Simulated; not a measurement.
## Which starts lead to the lowest Ge₄S₃ cell?

Level of theory: DFT PBE, scalar-relativistic, plane waves, PAW. Each cell gets a short relaxation within its symmetry: 420 eV, a coarse mesh through Γ, smearing of 0.2 eV, at most 16 steps to 0.08 eV/Å and 0.8 GPa. No spin polarisation. Energies are free energies per atom, good to about 0.1 eV/atom between metallic cells, end volumes are rough, and groups of ends are read at 0.1 Å.

The candidates are structure types from databases with the species swapped, cells proposed by chemical analogy and random cells on Wyckoff sites, with guessed sizes.

```
 #                    made from                                                        sites  V start (Å³/atom)
 1        random sites (I4/mmm)                                              Ge 8f; S 4d, 2a               23.0
 2   proposed by analogy (R-3m)                                          Ge 6c, 6c; S 6c, 3a               20.1
 3          Si3As4 cell (P-43m)                                                  Ge 4e; S 3d               22.7
 4          random sites (Immm)                                              Ge 8l; S 4j, 2d               24.4
 5           Bi3Se4 cell (R-3m)                                          Ge 6c, 6c; S 3a, 6c               21.6
 6        random sites (P6/mmm)                                          Ge 3f, 1b; S 1a, 2e               25.5
 7          random sites (P2/m)                                              Ge 4o; S 2j, 1b               22.4
 8            random sites (P4)                                              Ge 4d; S 2c, 1b               21.4
 9           random sites (R3m)                                      Ge 9b, 3a; S 3a, 3a, 3a               25.8
10         random sites (Im-3m)                                                  Ge 8c; S 6b               22.1
11         random sites (Pm-3m)                                              Ge 3c, 1a; S 3d               21.3
12          random sites (C2/m)                                              Ge 8j; S 2c, 4h               22.9
13            H3Pd4 cell (R-3m)                                          Ge 6c, 6c; S 6c, 3b               17.3
14          random sites (Amm2)                                              Ge 8f; S 4c, 2a               25.4
15   proposed by analogy (Pmm2)  Ge 1d, 1a, 1b, 1d, 1a, 1c, 1d, 1c; S 1c, 1c, 1b, 1b, 1b, 1a               23.6
16  proposed by analogy (Pm-3m)                                              Ge 1a, 3c; S 3d               20.1
17            random sites (Pm)                                      Ge 1a, 2c, 1a; S 1a, 2c               23.0
18  proposed by analogy (I-43d)                                                Ge 16c; S 12a               20.1
19          random sites (R-3m)                                          Ge 9e, 3b; S 3a, 6c               24.9
20          random sites (C222)                                              Ge 8l; S 4i, 2b               25.1
21         random sites (I-4m2)                                          Ge 8h; S 2d, 2c, 2a               20.6
22            Zr3S4 cell (Cmmm)                                          Ge 4h, 4i; S 4f, 2a               20.0
23        random sites (P4/mmm)                                              Ge 4k; S 1a, 2e               25.3
24         random sites (P-4m2)                                          Ge 2e, 2f; S 2g, 1c               25.9
25          random sites (Immm)                                          Ge 8k; S 2d, 2a, 2b               20.6
26          Hf4N3 cell (I4/mmm)                                          Ge 4e, 4c; S 4d, 2b               17.8
27  proposed by analogy (P-43m)                                                  Ge 4e; S 3c               20.1
28          random sites (Fmmm)                                             Ge 16m; S 8c, 4b               20.6
```

Question: Which candidates end lowest after the short relaxation, and how do the others rank?

Answer: The lowest end has space group Pmm2 (No. 25) and 25.9 Å³/atom; only candidate 15 reaches it. The lowest start before relaxing, candidate 15, is that one. 3 other ends lie within 0.1 eV/atom of it, so the top isn't resolved yet.

```tsv
#	E start (eV/atom)	E end (eV/atom)	end group	V end (Å³/atom)	finished	same end as
15	0.07	0.00	Pmm2	25.9	yes	-
2	0.12	0.07	R-3m	19.7	yes	-
5	0.17	0.07	R-3m	19.7	yes	2
13	0.52	0.07	R-3m	19.9	yes	-
16	0.10	0.08	Pm-3m	21.9	yes	-
11	0.08	0.08	Pm-3m	21.9	yes	16
3	0.21	0.10	P-43m	22.2	yes	-
27	0.46	0.10	P-43m	22.2	yes	3
14	1.29	0.12	Amm2	37.0	stopped early	-
22	0.16	0.12	Cmmm	20.9	yes	-
26	0.37	0.13	I4/mmm	21.4	yes	-
17	2.26	0.18	Pm	25.9	stopped early	-
8	2.94	0.19	P4	24.1	yes	-
18	0.23	0.19	I-43d	20.2	yes	-
7	2.08	0.24	P2/m	27.3	yes	-
20	0.95	0.25	C222	26.0	yes	-
21	2.34	0.26	I4/mmm	21.2	yes	-
1	0.35	0.26	I4/mmm	21.2	yes	21
9	2.74	0.28	R3m	28.2	yes	-
25	0.33	0.29	Im-3m	20.1	yes	-
10	0.32	0.29	Im-3m	20.1	yes	25
4	1.18	0.32	Immm	21.7	yes	-
12	10.05	0.37	C2/m	21.6	stopped early	-
19	0.54	0.38	R-3m	20.9	yes	-
24	2.87	0.39	P-4m2	29.1	stopped early	-
28	4.50	0.44	Fmmm	25.2	yes	-
6	1.23	0.58	P6/mmm	39.7	yes	-
23	5.07	0.71	P4/mmm	20.2	stopped early	-
```

Energies count from the lowest end; groups are read at 0.1 Å. Cells stopped early, at the step cap or the time limit, are upper bounds. Ends are matched loosely, so a merged end can be a slightly distorted copy, and ends listed apart can be strained forms of one structure.

Weakly bound directions are ill-defined at this level, which has no dispersion term (Pmm2), and this can change margins and order among such cells. The runs shown took about 34 CPU minutes on Intel(R) Xeon(R) Platinum 8259CL CPU @ 2.50GHz (Skylake/Cascade Lake), a shared host. Some candidate types were left out of the draw beforehand, so a known form may be missing.
